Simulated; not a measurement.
# Relaxing Ba3Be4Zn

All numbers below come from DFT PBE, scalar-relativistic, plane waves, PAW. Cutoff 420 eV, Γ-centred k mesh, Gaussian smearing, no spin polarisation in the final step.

The start puts Ba3Be4Zn on the sites of a reported Tl3VS4 cell (I-43m, No. 217), with Zn in place of V, Ba in place of Tl, Be in place of S, at a guessed volume.

```
Ba Be Zn
1.0
    -3.58669    3.58669    3.58669
     3.58669   -3.58669    3.58669
     3.58669    3.58669   -3.58669
Ba Be Zn
3 4 1
Cartesian
  3.5867 0.0000 0.0000
  0.0000 3.5867 0.0000
  0.0000 0.0000 3.5867
  1.1980 1.1980 1.1980
  -2.3887 2.3887 2.3887
  2.3887 2.3887 -2.3887
  2.3887 -2.3887 2.3887
  0.0000 0.0000 0.0000
```

Cell and atoms relax at zero pressure; the relaxation can't lower the symmetry of the start. After a coarse first stage the cell is made exact in the group found at 0.06 Å.

Energies over the elements count from the elements' standard structures at the same level, with no empirical corrections.

Task: Describe the relaxed structure.

Result: It ends in Im-3m (No. 229). Conventional cell: a = 7.526 Å. Around Ba lie 8 Be at 3.26 Å, 2 Zn at 3.76 Å and 4 Ba at 3.76 Å; Be has 2 Zn at 3.26 Å, 6 Ba at 3.26 Å and 6 Be at 3.76 Å; around Zn lie 8 Be at 3.26 Å and 6 Ba at 3.76 Å.

```xyz
8
Lattice="-3.7631 3.7631 3.7631 3.7631 -3.7631 3.7631 3.7631 3.7631 -3.7631" Properties=species:S:1:pos:R:3 pbc="T T T"
Ba    3.7631    0.0000    0.0000
Ba    0.0000    3.7631    0.0000
Ba    0.0000    0.0000    3.7631
Be    1.8816    1.8816    1.8816
Be   -1.8816    1.8816    1.8816
Be    1.8816    1.8816   -1.8816
Be    1.8816   -1.8816    1.8816
Zn    0.0000    0.0000    0.0000
```

Task: What are its volume, energy, density and gap?

Result: The volume per atom is 26.65 Å³ and the density is 4.00 g/cm³. The energy over the elements is 0.80 eV/atom and the gap on the 8×8×8 mesh is 0 eV (a metal).

The final run used a 8×8×8 mesh on its 8-atom cell and 0.10 eV smearing. For metals, differences of a few meV/atom aren't resolved. A structure relaxed within its symmetry needn't be a true minimum.

Cost: 3 runs of about 2.2 core-minutes in all, on Intel Xeon Processor @ 2.70GHz (shared hosts).